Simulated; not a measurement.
Level of theory: DFT PBE, scalar-relativistic, plane waves, PAW. The screen uses 420 eV, coarse Γ-centred meshes (up to 0.6 Å⁻¹ on the start cell), Gaussian smearing of 0.2 eV, tolerances of 0.08 eV/Å and 0.8 GPa and 16 steps at most, with the symmetry of each start kept. No spin polarisation. Energies are free energies per atom, good to about 0.1 eV/atom between metallic cells, end volumes are rough, and groups of ends are read at 0.1 Å.

These relaxed cells of B₃Ru₅ all derive from the bcc lattice, more or less distorted, and differ in how B and Ru are arranged on its sites.

Cell 1.

Space group P4/mmm (No. 123). a = 2.699 Å, b = 2.699 Å, c = 11.843 Å, α = 90.00°, β = 90.00°, γ = 90.00°
```tsv
atom	site	symmetry	x	y	z
B	2h	4mm	0.5000	0.5000	0.1158
B	1b	4/mmm	0.0000	0.0000	0.5000
Ru	2g	4mm	0.0000	0.0000	0.2242
Ru	1a	4/mmm	0.0000	0.0000	0.0000
Ru	2h	4mm	0.5000	0.5000	0.3903
```

Cell 2.

Space group Im-3m (No. 229). a = 5.651 Å, b = 5.651 Å, c = 5.651 Å, α = 90.00°, β = 90.00°, γ = 90.00°
```csv
atom,site,symmetry,x,y,z
B,6b,4/mm.m,0.5000,0.0000,0.0000
Ru,2a,m-3m,0.0000,0.0000,0.0000
Ru,8c,.-3m,0.2500,0.2500,0.7500
```

Cell 3.

Space group P4/mmm (No. 123). a = 3.793 Å, b = 3.793 Å, c = 6.170 Å, α = 90.00°, β = 90.00°, γ = 90.00°
| atom | site | symmetry | x | y | z |
| --- | --- | --- | --- | --- | --- |
| B | 1b | 4/mmm | 0.0000 | 0.0000 | 0.5000 |
| B | 1c | 4/mmm | 0.5000 | 0.5000 | 0.0000 |
| B | 1d | 4/mmm | 0.5000 | 0.5000 | 0.5000 |
| Ru | 4i | 2mm. | 0.0000 | 0.5000 | 0.2877 |
| Ru | 1a | 4/mmm | 0.0000 | 0.0000 | 0.0000 |

Question: Rank the orderings by energy per atom.

Answer: Cell 1 (P4/mmm) is lowest; cell 3 (P4/mmm) lies about 0.28 eV/atom higher and cell 2 (Im-3m) lies about 0.47 eV/atom higher. Cell 1, 10.8 Å³/atom: around B on a site of symmetry 4mm lie 8 Ru at 2.30–2.35 Å and 5 B at 2.70–2.74 Å; around B on a site of symmetry 4/mmm lie 8 Ru at 2.31 Å and 4 B at 2.70 Å; around Ru on a site of symmetry 4mm lie 4 B at 2.30 Å and 9 Ru at 2.66–2.74 Å; around Ru on a site of symmetry 4/mmm lie 8 B at 2.35 Å and 6 Ru at 2.66–2.70 Å; 1 more site not described. Cell 3, 11.1 Å³/atom: around B on its first site lie 8 Ru at 2.30 Å, 4 B at 2.68 Å and 2 Ru at 3.08 Å; B on its second site is surrounded by 12 Ru at 2.60–2.68 Å and 2 B at 3.08 Å; B on its third site has 8 Ru at 2.30 Å, 4 B at 2.68 Å and 2 B at 3.08 Å; Ru on a site of symmetry 2mm has 4 B at 2.30 Å, 2 B at 2.60 Å and 7 Ru at 2.60–2.68 Å; 1 more site not described. Cell 2, 11.3 Å³/atom: B is surrounded by 8 Ru at 2.45 Å, 2 Ru at 2.83 Å and 4 B at 2.83 Å; Ru on a site of symmetry m-3m has 8 Ru at 2.45 Å and 6 B at 2.83 Å; Ru on a site of symmetry -3m is surrounded by 2 Ru at 2.45 Å, 6 B at 2.45 Å and 6 Ru at 2.83 Å. Another cell of the search lies lower still, by about 0.20 eV/atom.

Cells relaxed within their symmetry can be saddle points. Other orderings may lie lower. Some structure types and database cells were kept out of the candidates from the start, so a known form may be missing.

Run times: 3 of the runs behind this (PBE cell relaxation; inputs of 8 atoms) needed 9.8 to 39 s of wall time each, on one thread of Intel Xeon at 2.7 GHz. Launch command: `dft run input.yaml --threads 1 --pin off --max-ram 2560MiB --backend cpu --events-out ev --progress --plain --runs-dir out`. The hosts were shared, and the program was a development build.
